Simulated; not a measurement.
F started on an O site next to O started in the widest void in cubic perovskite KTaO3, 41 atoms, charge −1

All numbers come from an electronic-structure code (PAW, plane waves, no spin–orbit coupling) at the single k point (¼, ¼, ¼) without its symmetry partners. The atoms were relaxed with PBEsol in a fixed cell; other functionals are single points on those atoms unless said otherwise. The valence top and gap of the host come from its small cell on a dense mesh, with the band extrema sought between the mesh points, lined up by the mean potential, PBEsol gap 2.13 eV, HSE06 gap 3.59 eV, r²SCAN gap 2.63 eV. The charge correction uses an assumed dielectric constant of 200.

Relaxed structure:

```xyz
41
Lattice="7.9709 0.0000 0.0000 0.0000 7.9709 0.0000 0.0000 0.0000 7.9709" Properties=species:S:1:pos:R:3 pbc="T T T"
K     7.9520    0.0624    0.0104
K     7.8129    7.8777    4.0018
K     7.9494    3.9280    0.0106
K     7.8156    4.0760    3.9976
K     3.8843    0.0552    0.0062
K     4.0365    7.8038    3.9997
K     3.8824    3.9339    0.0074
K     4.0354    4.1609    3.9976
Ta    1.8745    1.9940    2.2720
Ta    1.9431    2.0047    5.9603
Ta    1.9464    5.9810    1.9965
Ta    1.9393    5.9888    5.9675
Ta    5.8794    1.9932    1.9634
Ta    5.9283    1.9951    5.9879
Ta    5.9377    5.9784    1.9802
Ta    5.9294    5.9793    6.0140
O     1.8828    1.9830    7.8528
O     1.9354    5.9745    7.9702
O     1.9476    5.9711    3.9753
O     5.9241    1.9923    7.9586
O     5.9238    1.9893    3.9641
O     5.9336    5.9749    7.9704
O     5.9314    5.9782    3.9823
O     7.8988    1.9981    1.8090
O     7.8540    1.9923    6.1066
O     7.9282    5.9795    1.9788
O     7.9210    5.9763    5.9904
O     3.9484    1.9928    1.7778
O     3.9510    1.9908    6.1240
O     3.9337    5.9804    1.9735
O     3.9301    5.9756    5.9978
O     1.9519    0.0056    2.0657
O     1.9512    7.9552    5.8859
O     1.9534    3.9768    2.0619
O     1.9478    3.9937    5.8886
O     5.9276    7.9510    1.9811
O     5.9144    7.9471    5.9791
O     5.9250    4.0068    1.9818
O     5.9122    4.0047    5.9745
O     1.0397    1.9857    3.9881
F     3.1825    1.9981    3.9192
```

Chemical potentials μ are those of reference phases of the elements at zero temperature by the same functional (the usual solids, diamond for C, grey Sn, and the molecules H2, N2, O2, F2, Cl2, Br2 and S8).

| functional | E(defect) − E(host) − Σ nμ + q·E_VBM (eV) | monopole (eV) | alignment (eV) | formation energy at E_F = VBM (eV) | moment (μB) | wall time, shared host |
| --- | --- | --- | --- | --- | --- | --- |
| PBEsol | 1.92 | 0.01 | -0.01 | 1.92 | 0 (no spin) | 53 s on NVIDIA H100 (relaxation) |
| HSE06 | 3.26 | 0.01 | 0.00 | 3.27 | 0 (no spin) | 26 s on NVIDIA H100 |
| r²SCAN | 2.22 | 0.01 | 0.00 | 2.23 | 0 (no spin) | 7.7 s on NVIDIA H100 |

Question: How does the monopole term follow by hand for this cubic cell?

Answer: q²·α·e²/(4πε₀)/(2εL) with the Madelung constant α = 2.837 and e²/4πε₀ = 14.40 eV·Å: 1 × 2.837 × 14.40 / (2 × 200 × 7.971) = 0.01 eV.

HSE06 one-electron levels near the gap (the ten most localised at most), from the host's valence top, not corrected for the charge's images:

```tsv
level (eV)	spin	filling	atoms sharing it	element of the atom with most weight
-0.23	both	2.00	11.9	O
-0.16	both	2.00	16.1	spread
-0.11	both	2.00	18.3	spread
-0.08	both	2.00	14.1	spread
-0.04	both	2.00	13.3	spread
0.18	both	2.00	6.3	O
0.72	both	2.00	6.3	O
```

r²SCAN one-electron levels near the gap (the ten most localised at most), from the host's valence top, not corrected for the charge's images:

```
level (eV)  spin  filling  atoms sharing it  element of the atom with most weight
     -0.26  both     2.00               8.1                                     O
     -0.21  both     2.00              12.7                                spread
     -0.14  both     2.00              16.0                                spread
     -0.10  both     2.00              18.6                                spread
     -0.06  both     2.00              16.2                                spread
      0.00  both     2.00               8.9                                     O
      0.26  both     2.00               6.2                                     O
      0.81  both     2.00               5.8                                     O
```

All elements are taken at their own reference at once; growth conditions shift these energies, within the limits that competing phases set.

The ideal cubic host may itself distort, and that gain is in these energies.

One k point and a cell of this size can leave errors of several tenths of an eV in such numbers.
